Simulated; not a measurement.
**HgBr (P-3m1) at 2 levels of theory**

One geometry, relaxed with PBE; plane waves with PAW potentials, scalar-relativistic. No spin polarisation. Gaps are the least over mesh and band path; pressure is positive in compression.

```cif
data_structure
_symmetry_space_group_name_H-M 'P 1'
_symmetry_Int_Tables_number 1
_cell_length_a 4.1841
_cell_length_b 4.1841
_cell_length_c 9.6804
_cell_angle_alpha 90.000
_cell_angle_beta 90.000
_cell_angle_gamma 120.000
_cell_volume 146.77
loop_
_atom_site_label
_atom_site_type_symbol
_atom_site_fract_x
_atom_site_fract_y
_atom_site_fract_z
_atom_site_occupancy
Hg1 Hg 0.00000 0.00000 0.86275 1
Hg2 Hg 0.00000 0.00000 0.13725 1
Br1 Br 0.33333 0.66667 0.70331 1
Br2 Br 0.66667 0.33333 0.29669 1
```

| level | cutoff (eV) | k mesh | gap (eV) | pressure (GPa) |
| --- | --- | --- | --- | --- |
| PBE | 420 | 6×6×4 | 1.21 | 0.0 |

Problem. What comes out on the same cell with r2SCAN?

Solution.
```
 level  cutoff (eV)  k mesh  gap (eV)  pressure (GPa)
r2SCAN          500   6×6×4      1.53            -1.3
```

Spin-orbit coupling matters for the bands of heavy elements and is left out. The cell holds layers, chains or molecules and no dispersion correction was added, so their binding is poorly described.

The cell was found from a structure generator's guess, not taken from experiment.

Wall times with 4 atoms in the input, where recorded: PBE cell relaxation, 6.2 s; PBE single point, 34 s; r2SCAN single point, 45 s. They ran on one thread of Intel Xeon 6975P-C (Granite Rapids). Launch command: `dft run input.yaml --threads 1 --pin off --max-ram 3072MiB --backend cpu --events-out ev --progress --plain --runs-dir out`. Each time covers all that its run computed. The hosts were shared, and the program was a development build.
